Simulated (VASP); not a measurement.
Wanted: the native input for a VASP 6.6.1 run.

```
Task                   : single point
Functional             : PBE
Dispersion             : D3(BJ)
Potentials or basis    : VASP PAW PBE potentials, release 64 (Re)
Cutoff                 : 520 eV
k mesh                 : 19 × 19 × 5
Occupations            : methfessel-paxton, width 0.1 eV
Spin                   : no spin polarisation
Dipole correction      : no
Further INCAR settings : ALGO = Normal; EDIFF = 1e-06; NBANDS = 38
```

The structure of Re (an interface model) lies in POSCAR:

```
Re                                      
1.0
    2.7757631600      0.0000000000      0.0000000000
   -1.3878815800      2.4038813900      0.0000000000
    0.0000000000      0.0000000000     17.9016609400
  Re            
     8
Direct
     0.0000000000000000    0.0000000000000000    0.0000000000000000
     0.3333330000000032    0.6666669999999968    0.1250000000000000
     0.0000000000000000    0.0000000000000000    0.2500000000000000
     0.3333330000000032    0.6666669999999968    0.3750000000000000
     0.6666669999999968    0.3333330000000032    0.5000000000000000
     0.3333330000000032    0.6666669999999968    0.6250000000000000
     0.6666669999999968    0.3333330000000032    0.7500000000000000
     0.3333330000000032    0.6666669999999968    0.8750000000000000
```

The cell was built by a generator and needn't be a form met in nature.

One way to write it, as run:

INCAR

```
ALGO = Normal
EDIFF = 1E-6
ENCUT = 520
GGA = PE
ISIF = 2
ISMEAR = 1
IVDW = 12
KPAR = 4
LASPH = T
LCHARG = F
LREAL = F
LWAVE = F
NBANDS = 38
NELM = 80
PREC = Accurate
SIGMA = 0.1
```

KPOINTS

```
k-points
0
Gamma
  19 19 5
```

Potentials or basis: VASP PAW PBE potentials, release 64 (Re).

Command:

```bash
$ cat potpaw_PBE.64/Re/POTCAR > POTCAR
$ mpirun -np 4 vasp_std > vasp.out
```

It gave:

- Pressure: -7.2 GPa
- Largest force: 0.006 eV/Å
- Band gap on the k mesh: none (metal or under the smearing width)
- Dispersion energy per atom: -0.645 eV

Run time: 3.1 min on 4 MPI ranks on Intel(R) Xeon(R) Platinum 8488C (Sapphire Rapids), on a shared host, peak memory 0.54 GiB a rank.
